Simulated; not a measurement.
# LiCd in the Bh ordering: electron–phonon coupling and resistivity, part 2 of 4

Each step names its level of theory.

So far. Step 2 (Relaxing cell and atoms): The largest force is now zero by symmetry and the largest stress component 0.027 GPa. Step 3 (Relaxing tightly for phonons): The largest force is now zero by symmetry and the largest stress component 0.0098 GPa, small enough for phonons. The relaxed cell has a = 3.106, c = 4.771 Å (conventional setting).

The structure was built from a prototype and need not be the compound's stable phase.

## Step 4: Phonons by linear response: q 2×2×1, k 6×6×3

Level of this step: DFT PBE, scalar-relativistic, plane waves, PAW.

Couplings are defined for a stable lattice alone, so phonons come first.

Input file input.yaml:

```yaml
crystal:
  lattice:
    - [3.1062277453, 0.0, 0.0]
    - [-1.5531138727, 2.6900721374, 0.0]
    - [0.0, 0.0, 4.7706103365]
  atoms:
    - { symbol: Cd, position: [0.3333333333, 0.6666666667, 0.25] }
    - { symbol: Li, position: [0.6666666667, 0.3333333333, 0.75] }
kpoints:
  mp_grid: { grid: [6, 6, 3] }
hamiltonian:
  xc: pbe
scf:
  occupations: { method: methfessel_paxton, width: 0.2 }
output:
  eigenvalues: true
phonons:
  method: dfpt
  qmesh: [2, 2, 1]
  temperatures: { t_max: 1000, t_step: 50 }
  qpath:
    path:
      - [[0.0, 0.0, 0.0], [0.5, 0.0, 0.0], [0.33333333, 0.33333333, 0.0], [0.0, 0.0, 0.0], [0.0, 0.0, 0.5], [0.5, 0.0, 0.5], [0.33333333, 0.33333333, 0.5], [0.0, 0.0, 0.5]]
      - [[0.5, 0.0, 0.5], [0.5, 0.0, 0.0]]
      - [[0.33333333, 0.33333333, 0.5], [0.33333333, 0.33333333, 0.0]]
    npoints: 10
```

Command:

```bash
$ dft run input.yaml --threads 4 --pin off --max-ram 8192MiB --backend cpu --events-out ev --progress --plain --runs-dir out
```

Numbers of over 12 decimals in the logs are rounded to 6 here.

The program printed:

```text
[...]
Crystal: 2 atoms, lattice volume = 39.863 Å³
Basis set: ecut = 420 eV, 759 PW (Γ), exchange–correlation on 48×48×64 points (8 copies of the dense FFT grid, shifted against one another)
Bands: 16, of which v1, the nominal top of the filled ones, is band 12 counted from 1 (11 counted from 0)
Symmetry: 12 space group operations
k-points: 14 of 108 (time reversal used)
[...]
SCF iter   1: F=—  HF=-8459.537024 eV  |F-HF|=—  |Δ(HF+E_count)|=         —  Δρ=1.83e-3  dr2=3.08e-3  ethr=1.77e-3  ⟨swp⟩=4.8  Hψ=1001  notcnv=0
[...]
SCF iter   7: F=-8459.536523 eV  HF=-8459.536523 eV  |F-HF|=9.09e-12  |Δ(HF+E_count)|=   1.31e-9  S|Δr|=    0.00e0  Δρ=2.37e-7  dr2=8.81e-12  ethr=1.00e-12  ⟨swp⟩=4.2  Hψ=1024  notcnv=0
SCF 1 converged in 7 iterations: F = -8459.536523 eV  dr2 = 8.81e-12
[...]
phonons: the bands overlap, so this run is a metal and interpolates without the dipole-dipole term. If the crystal is really an insulator or semiconductor, its LO-TO splitting is missing
NSCF: frozen V_eff on 14 k-points
[...]
DFPT response loops at q = (0, 0, 0) (fractional): preconditioner auto → Kerker (q_TF=auto, 2.489 Å⁻¹) (partly filled bands, converged f_vac=0.000); β = 1.00, the filter's whole step (`scf.mixing.beta` (0.50) is not read by the response loops under this deck's `scf.mixing.preconditioner`; to damp them name `kerker` or `kerker_dos`, under which they read `scf.mixing.beta`, and type it under 1.00, their step now; both keys bind the ground state too); Broyden in place of MSR1
[...]
SCF converged after 7 iterations
Stability not checked: this state was not tested for a lower state beside it, because cold or Methfessel-Paxton smearing, or corrected tetrahedra, fill the levels in a way that the test cannot read (fill_not_monotonic; see scf.lower_state_search)
Free energy (F): -8459.536523 eV
[...]
Internal energy: -8459.532943 eV  (E = F + TS)
E sigma→0 (E₀):  -8459.535628 eV
Entropy (-TS):   -0.003580 eV (-1.790 meV/atom)
Fermi energy:    8.813884 eV
Step filling:    the computed levels leave a gap of 0.0622 eV = 0.3 smearing widths at the electron count; against every level under it full and every level over it empty, smearing changes F+E_penalty+E_count by +0.183 meV and its σ→0 estimate by +1.078 meV
[...]
--- Band table (eV; the first three rows and the last of 14) ---
  k-point 0: bands = [... 8 lower, 0.0311, 0.0311, 1.4780, 7.6127, 10.8279, 20.4650, 20.4650, 22.1276]
  k-point 1: bands = [... 8 lower, 0.0274, 0.0274, 1.8572, 5.7273, 14.3049, 19.9475, 20.8638, 20.8638]
  k-point 2: bands = [... 8 lower, -0.1466, 0.0001, 2.0177, 8.3719, 11.0662, 16.5966, 18.4559, 21.1379]
  k-point 13: bands = [... 8 lower, -0.2686, -0.0771, 8.8048, 9.6409, 9.6511, 11.0212, 12.1888, 14.7560]
--- Phonons (Γ-DFPT): 4 representative perturbations + reference (Σ response iterations 15) ---
  ASR residual: 6.722e-5 → 0.000e0 eV/Å²; symmetrization residual: 7.938e-7 eV/Å²
  ASR residual per site (eV/Å²): 6.72e-5 4.03e-5
  Γ frequencies (cm⁻¹): 0.00 0.00 0.00 146.43 146.43 298.43
--- Phonons (arbitrary-q DFPT): 2 irreducible q on the 2×2×1 mesh ---
  q = [0.0000, 0.0000, 0.0000] (star 1, of the zone-centre solve; hermiticity 7.42e-7, symmetrization 3.46e-11): -0.00 -0.00 0.00 146.43 146.43 298.43
  q = [0.0000, -0.5000, 0.0000] (star 3, 6 solved perturbations on 26 of 108 k-point pairs; hermiticity 1.28e-7, symmetrization 1.08e-9): 41.77 52.23 118.80 207.78 295.64 300.10
  sum rule: each row above includes the acoustic sum rule's correction from the zone centre's row sums; it moved no ω² by more than (1.26 cm⁻¹)²
  mesh force constants: q→R imaginary residual 6.69e-18; ASR residual 6.722e-5 → 0.000e0 eV/Å²; symmetrization residual 1.776e-15 eV/Å²
  interpolated dispersion: 93 rows × 6 modes
  density of states and harmonic sums: on the 24×24×13 q-mesh, interpolated from the force constants of a 2×2×1 supercell (no non-analytic term)
  largest difference from the sums on the solved wave vectors: F 1.51e-1 eV, S 2.16e-4 and C_V 6.46e-5 eV/K
  zero-point energy: 0.059438 eV/cell   skipped modes (ω ≤ 0): 3   left out of the sums: 6.68e-5 of the cell's modes: C_V's classical limit lies that fraction below 3 k_B per atom; for a crystal, a wire or a layer, F and S can be off by more, and a phonons.interpolated_qmesh denser along its periods is the remedy for the sampling
```

Wall time 4.5 s (4 threads of Arm Neoverse V2, shared host); peak memory 0.4 GiB; 16 s of CPU time.

The column dr2 measures how far the density is from self-consistency, as an energy; F and HF (Harris–Foulkes) agree once it is small.

This step gave:

```
zero point energy                                                              : 0.05944 eV/cell
share of imaginary modes in the plain interpolation between solved wavevectors : 0
highest frequency, solved or plainly interpolated                              : 300.6 cm⁻¹
Debye temperature (second moment)                                              : 349 K
```

Solved on the 2×2×1 mesh alone; all other wavevectors are interpolated, and an axis with one point has no dispersion of its own. The phonon branches at the labelled points (cm⁻¹):

```tsv
point	branch 1	branch 2	branch 3	branch 4	branch 5	branch 6
Γ	0	0	0	146	146	298
halfway	29	38	85	180	233	299
M	42	52	119	208	296	300
halfway	53	67	113	229	288	300
K	54	94	100	264	266	301
halfway	42	47	89	194	244	299
Γ	0	0	0	146	146	298
halfway	25	25	50	144	144	294
A	35	35	72	142	142	290
halfway	50	65	88	175	232	294
L	56	61	119	203	296	299
halfway	55	76	114	226	287	300
H	54	100	100	264	264	301
halfway	59	63	93	190	244	296
A	35	35	72	142	142	290
jump to L	56	61	119	203	296	299
halfway	52	54	119	205	296	300
M	42	52	119	208	296	300
jump to H	54	100	100	264	264	301
halfway	54	97	100	264	265	301
K	54	94	100	264	266	301
```

The phonon branches as a text plot (rows in cm⁻¹):

```
    294 |********************************************************
    282 |      *   **  *                     *  *
    269 |     *      ** *               *     ** *           ****
    257 |    *      * *                *      *   *
    244 |              * *                         *
    232 |          *                  *      *  *
    219 |         *     * *                 *    *  *
    207 |   *  ***                       ***      *     *****
    194 |    **          * *            *          * *
    182 |  *              *          * *
    169 | * *              **       * *             * *
    157 |***                **       *               **
    144 |*                   ********                  *
    132 |
    119 |      ****                      ****           *****
    106 |     *    ** ***               *    ** ***
     94 |    *       **  *            **      **   *         ****
     81 |           *  *  *                  *  **  *
     69 |   *      *    *        ******    **     * ****
     56 |  *    *********  *         * ************** * *********
     44 | *  *****       *  *   *  ****              ***   **
     31 |  ****           **   * ***                   *
     19 |****               ** **
      6 |**                  **
         Γ      M    K        Γ   A       L    H       A|L M|H  K
```

Lowest modes at the softest wavevector of the mesh. Modes at q = (0.500, 0.000, 0.000), with each element's share of the kinetic energy:

```tsv
mode	frequency (cm⁻¹)	Cd %	Li %
1	41.8	95	5
2	52.2	99	1
3	118.8	100	0
4	207.8	5	95
5	295.6	0	100
6	300.1	1	99
```

Displacements in mode 1 (41.8 cm⁻¹), the largest set to 1, in the home cell:
```
Cd1 -0.58  1.00  0.00
Li2 -0.52  0.91  0.00
```

Displacements in mode 4 (207.8 cm⁻¹), the largest set to 1, in the home cell:
```
Cd1 -0.03  0.06  0.00
Li2  0.58 -1.00  0.00
```

Among the solved wavevectors the lowest mode, translations apart, is 41.8 cm⁻¹, so these are real on this k mesh.

## Step 5: Resistivity: q 2×2×1, k 6×6×3, scattering 12×12×8

A first run on coarse meshes.

Changes to input.yaml since step 4:

```diff
@@ -26 +26,5 @@
     npoints: 10
+  electrical_resistivity:
+    mesh: [12, 12, 8]
+    temperatures: [20.0, 50.0, 77.0, 100.0, 150.0, 200.0, 300.0, 400.0, 600.0, 800.0]
+  electron_occupations: "off"
```

The program printed:

```text
[...]
Crystal: 2 atoms, lattice volume = 39.863 Å³
Basis set: ecut = 420 eV, 759 PW (Γ), exchange–correlation on 48×48×64 points (8 copies of the dense FFT grid, shifted against one another)
Bands: 16, of which v1, the nominal top of the filled ones, is band 12 counted from 1 (11 counted from 0)
Symmetry: 12 space group operations
k-points: 14 of 108 (time reversal used)
[...]
SCF iter   1: F=—  HF=-8459.537024 eV  |F-HF|=—  |Δ(HF+E_count)|=         —  Δρ=1.83e-3  dr2=3.08e-3  ethr=1.77e-3  ⟨swp⟩=4.8  Hψ=1001  notcnv=0
[...]
SCF iter   7: F=-8459.536523 eV  HF=-8459.536523 eV  |F-HF|=9.09e-12  |Δ(HF+E_count)|=   1.31e-9  S|Δr|=    0.00e0  Δρ=2.37e-7  dr2=8.81e-12  ethr=1.00e-12  ⟨swp⟩=4.2  Hψ=1024  notcnv=0
SCF 1 converged in 7 iterations: F = -8459.536523 eV  dr2 = 8.81e-12
[...]
SCF iter   1: F=—  HF=-8459.537024 eV  |F-HF|=—  |Δ(HF+E_count)|=         —  Δρ=1.83e-3  dr2=3.08e-3  ethr=1.77e-3  ⟨swp⟩=4.8  Hψ=1001  notcnv=0
[...]
SCF iter   7: F=-8459.536523 eV  HF=-8459.536523 eV  |F-HF|=9.09e-12  |Δ(HF+E_count)|=   1.31e-9  S|Δr|=    0.00e0  Δρ=2.38e-7  dr2=8.80e-12  ethr=1.00e-12  ⟨swp⟩=2.0  Hψ=686  notcnv=0
SCF 2 converged in 7 iterations: F = -8459.536523 eV  dr2 = 8.80e-12
[...]
SCF converged after 7 iterations
[...]
Free energy (F): -8459.536523 eV
[...]
Internal energy: -8459.532943 eV  (E = F + TS)
E sigma→0 (E₀):  -8459.535628 eV
Entropy (-TS):   -0.003580 eV (-1.790 meV/atom)
Fermi energy:    8.813884 eV
[...]
--- Band table (eV; the first three rows and the last of 14) ---
  k-point 0: bands = [... 8 lower, 0.0311, 0.0311, 1.4780, 7.6127, 10.8279, 20.4650, 20.4650, 22.1276]
  k-point 1: bands = [... 8 lower, 0.0274, 0.0274, 1.8572, 5.7273, 14.3049, 19.9475, 20.8638, 20.8638]
  k-point 2: bands = [... 8 lower, -0.1466, 0.0001, 2.0177, 8.3719, 11.0662, 16.5966, 18.4559, 21.1379]
  k-point 13: bands = [... 8 lower, -0.2686, -0.0771, 8.8048, 9.6409, 9.6511, 11.0212, 12.1888, 14.7560]
[...]
ASR residual: 6.435e-5 → 0.000e0 eV/Å²; symmetrization residual: 6.847e-8 eV/Å²
  ASR residual per site (eV/Å²): 6.44e-5 3.99e-5
  Γ frequencies (cm⁻¹): 0.00 0.00 0.00 146.43 146.43 298.43
--- Phonons (arbitrary-q DFPT): 2 irreducible q on the 2×2×1 mesh ---
[...]
interpolated dispersion: 93 rows × 6 modes
[...]
--- Electrical resistivity: potentials and phonons of a 2×2×1 supercell ---
  scattering by harmonic phonons alone, with no dipole-dipole term; scattering by other electrons, impurities, surfaces and spin disorder is left out, and so is spin–orbit coupling
  the resistivity is that of a variational response, whose dependence on the energy is improved iteratively
  at the Fermi level of each mesh (of a tensor a third of its trace):
           mesh   spin    states/(eV spin)  plasma energy (eV)         λ      λ_tr    ħω_log (meV)
        12×12×8                     0.4138              7.2810    0.7171    0.6667           8.838
          6×6×4                     0.3278              5.8956    0.5780    0.5316           9.804
  resistivity on the deck's mesh, µΩ·cm:
     T (K)       trace/3  mesh converged            xx            yy            zz    lowest order   relaxation time
     20.00     1.9935e-1              no     1.9546e-1     1.9546e-1     2.0712e-1       2.7477e-1         2.0982e-1
     50.00      1.4982e0              no      1.3608e0      1.3608e0      1.7729e0        1.6057e0          1.6055e0
     77.00      2.8390e0              no      2.5885e0      2.5885e0      3.3401e0        2.9773e0          3.0295e0
    100.00      4.0457e0              no      3.6989e0      3.6989e0      4.7394e0        4.2100e0          4.3018e0
    150.00      6.7385e0              no      6.1683e0      6.1683e0      7.8789e0        6.9448e0          7.1334e0
    200.00      9.4212e0              no      8.6190e0      8.6190e0      1.1026e1        9.6686e0          9.9537e0
    300.00      1.4714e1              no      1.3444e1      1.3444e1      1.7256e1        1.5060e1          1.5521e1
    400.00      1.9973e1              no      1.8231e1      1.8231e1      2.3458e1        2.0429e1          2.1053e1
    600.00      3.0445e1              no      2.7756e1      2.7756e1      3.5823e1        3.1114e1          3.2074e1
    800.00      4.0773e1              no      3.7148e1      3.7148e1      4.8024e1        4.1663e1          4.2956e1
  mean free path at 20 K (of a tensor a third of its trace): 664 nm by what each carries, 495 by the Fermi surface alone
  Hall coefficient in a weak field at 20 K (a third of the trace): -8.241e-11 m³/C (as a tensor it moves by 16.4 % between the two finest meshes); by each state's relaxation time: -1.047e-10 m³/C; by a constant relaxation time: -7.248e-11 m³/C
[...]
the resistivity times a path that all electrons share, by the Fermi surface of the deck's mesh alone (a third of the trace): 9.888e-16 Ω·m²
  not converged in the mesh (λ; λ_tr; the resistivity at 20 K by 7.88 %; the resistivity at 50 K by 18.88 %; the resistivity at 77 K by 21.20 %; the resistivity at 100 K by 23.47 %; the resistivity at 150 K by 28.25 %; the resistivity at 200 K by 31.27 %; the resistivity at 300 K by 34.90 %; the resistivity at 400 K by 35.69 %; the resistivity at 600 K by 36.13 %; the resistivity at 800 K by 36.35 %): between neighbo [...]
  vibrations of 4 cells: unjudged by the run; compare a larger repeat
  the changes of the potential over all sites missed a rigid shift's by 0.00 % (the site terms' by 0.03 %)
  between the force constants' wavevectors the phonons are obtained by Fourier interpolation alone: phonons.electron_occupations is off
```

Wall time 18 s (4 threads); peak memory 0.51 GiB; 66 s of CPU time.

This step gave:

```yaml
resistivity_at_300_k: 14.71 μΩ cm, mean of the axes
coupling_constant_lambda: 0.7171
density_of_states_at_the_fermi_level: 0.4138 states/eV a spin and cell
log_mean_phonon_energy_omega_log: 8.838 meV
transport_coupling_constant_lambda_tr: 0.6855, 0.6855, 0.6291 (xx, yy, zz)
drude_plasma_energy: 7.643, 7.643, 6.497 eV (xx, yy, zz)
resistivity_times_mean_free_path: 9.064, 9.064, 11.54 × 10⁻¹⁶ Ω m² (xx, yy, zz)
second_moment_phonon_energy_omega: 15.62 meV, from the broadened α²F curve
coupling_lambda_by_branch: 0.276, 0.188, 0.0849, 0.0623, 0.0748, 0.0306 (branches by rank of frequency)
```

Some points of the scattering mesh along the symmetry lines, up to three branches each (those of largest λ), at most 39 rows; the frequencies are those of the scattering step, which can differ from the solved and plainly interpolated ones; single rows converge slowly. Mode couplings:

```tsv
q1	q2	q3	branch	ħω (meV)	λ_q	half width (meV)
0.3333	0	0	1	4.45	0.539	0.0139
0.3333	0	0	2	5.71	0.274	0.0116
0.3333	0	0	3	12.82	0.106	0.0228
0.3333	0.3333	0	1	6.7	0.264	0.0154
0.3333	0.3333	0	3	12.35	0.0632	0.0125
0.3333	0.3333	0	4	32.75	0.112	0.156
0	0	0.125	1	1.63	0.428	0.00148
0	0	0.125	2	1.63	0.428	0.00148
0	0	0.125	3	3.33	0.314	0.00452
0.0833	0	0.5	3	8.81	0.089	0.00897
0.0833	0	0.5	4	18.22	0.17	0.0734
0.0833	0	0.5	5	19.48	0.16	0.0789
0.4167	0	0.5	1	7.13	0.371	0.0245
0.4167	0	0.5	3	14.3	0.0706	0.0188
0.4167	0	0.5	5	35.69	0.0535	0.0885
0.25	0.25	0.5	1	6.98	0.365	0.0231
0.25	0.25	0.5	2	9.89	0.0916	0.0116
0.25	0.25	0.5	6	37.12	0.0526	0.0942
0.5	0	0.375	1	6.91	0.402	0.0249
0.5	0	0.375	2	7.28	0.0781	0.00538
0.5	0	0.375	3	14.75	0.0717	0.0203
0.3333	0.3333	0.5	1	6.7	0.407	0.0237
0.3333	0.3333	0.5	2	12.35	0.0884	0.0175
0.3333	0.3333	0.5	3	12.35	0.0884	0.0175
0.3333	0.3333	0	1	6.7	0.264	0.0154
0.3333	0.3333	0	3	12.35	0.0632	0.0125
0.3333	0.3333	0	4	32.75	0.112	0.156
```

By its own test the run is not converged in the mesh. λ = 0.717 and 14.7 μΩ cm at 300 K. The run's own test puts 35 % between its two finest meshes on the component of the resistivity at 300 K that moves most, so it is not converged. By the run's own test λ moves by 19 % between its two finest scattering meshes.

## Step 6: Coupling and resistivity: q 3×3×2, k 9×9×4, scattering 12×12×8

The next rung changes the q mesh, which sets the reach of the force constants and couplings; the k mesh of the density and its response.

Changes to input.yaml since step 5:

```diff
@@ -9,3 +9,3 @@
 kpoints:
-  mp_grid: { grid: [6, 6, 3] }
+  mp_grid: { grid: [9, 9, 4] }
 hamiltonian:
@@ -18,3 +18,3 @@
   method: dfpt
-  qmesh: [2, 2, 1]
+  qmesh: [3, 3, 2]
   temperatures: { t_max: 1000, t_step: 50 }
@@ -29,2 +29 @@
     temperatures: [20.0, 50.0, 77.0, 100.0, 150.0, 200.0, 300.0, 400.0, 600.0, 800.0]
-  electron_occupations: "off"
```

The program printed:

```text
[...]
Crystal: 2 atoms, lattice volume = 39.863 Å³
Basis set: ecut = 420 eV, 759 PW (Γ), exchange–correlation on 48×48×64 points (8 copies of the dense FFT grid, shifted against one another)
Bands: 16, of which v1, the nominal top of the filled ones, is band 12 counted from 1 (11 counted from 0)
Symmetry: 12 space group operations
k-points: 36 of 324 (time reversal used)
[...]
400.00      2.5064e1              no      2.2031e1      2.2031e1      3.1128e1        2.5564e1          2.5012e1
    600.00      3.8047e1              no      3.3434e1      3.3434e1      4.7273e1        3.8805e1          3.7986e1
    800.00      5.0847e1              no      4.4672e1      4.4672e1      6.3198e1        5.1865e1          5.0794e1
[...]
vibrations of 18 cells: unjudged by the run; compare a larger repeat
[...]
[key lines of the parts left out:]
SCF converged after 8 iterations
Free energy (F): -8459.494532 eV
Fermi energy:    8.398201 eV
```

Elapsed: 2.5 min, on 4 threads; peak memory 2.4 GiB; 9.9 min of CPU time.

Numbers from this step:

| Item | Value |
| --- | --- |
| zero point energy | 0.05833 eV/cell |
| highest frequency, solved or plainly interpolated | 303.9 cm⁻¹ |
| Debye temperature (second moment) | 348 K |
| resistivity at 300 K | 18.54 μΩ cm, mean of the axes |
| coupling constant λ | 0.8567 |
| density of states at the Fermi level | 0.414 states/eV a spin and cell |
| log mean phonon energy ħω_log | 6.527 meV |
| transport coupling constant λ_tr | 0.8217, 0.8217, 0.8329 (xx, yy, zz) |
| Drude plasma energy | 7.632, 7.632, 6.505 eV (xx, yy, zz) |
| resistivity times mean free path | 9.078, 9.078, 11.52 × 10⁻¹⁶ Ω m² (xx, yy, zz) |
| second-moment phonon energy ħω₂ | 13.87 meV, from the broadened α²F curve |
| coupling λ by branch | 0.425, 0.173, 0.101, 0.0674, 0.0576, 0.0329 (branches by rank of frequency) |

The self-energy step met imaginary modes, so this run fell back to plain Fourier phonons and is not comparable with runs that kept it. Some states were left unconverged by the eigensolver. By its own test the run is not converged in the mesh. λ = 0.857 and 18.5 μΩ cm at 300 K, against 0.717 and 14.7 in the run with q 2×2×1, k 6×6×3, scattering 12×12×8 (+19.5 % and +26.0 %). The run's own test puts 38 % between its two finest meshes on the component of the resistivity at 300 K that moves most, more than that change; on the next coarser mesh the mean ρ changes by +26.5 % between the two runs, against +26.0 % on the finest. By the run's own test λ moves by 20 % between its two finest scattering meshes.

(Part 2 of 4 ends here.)

[Logs are printed without paths, hosts, clocks, repeated set-up lines and the standing remarks that a program may print on its own settings, such as how far it seeks lower states.]

[Hosts, paths, dates, database ids (printed as entryN), source tags and the programs' standing remarks are cut or masked in the printed files.]
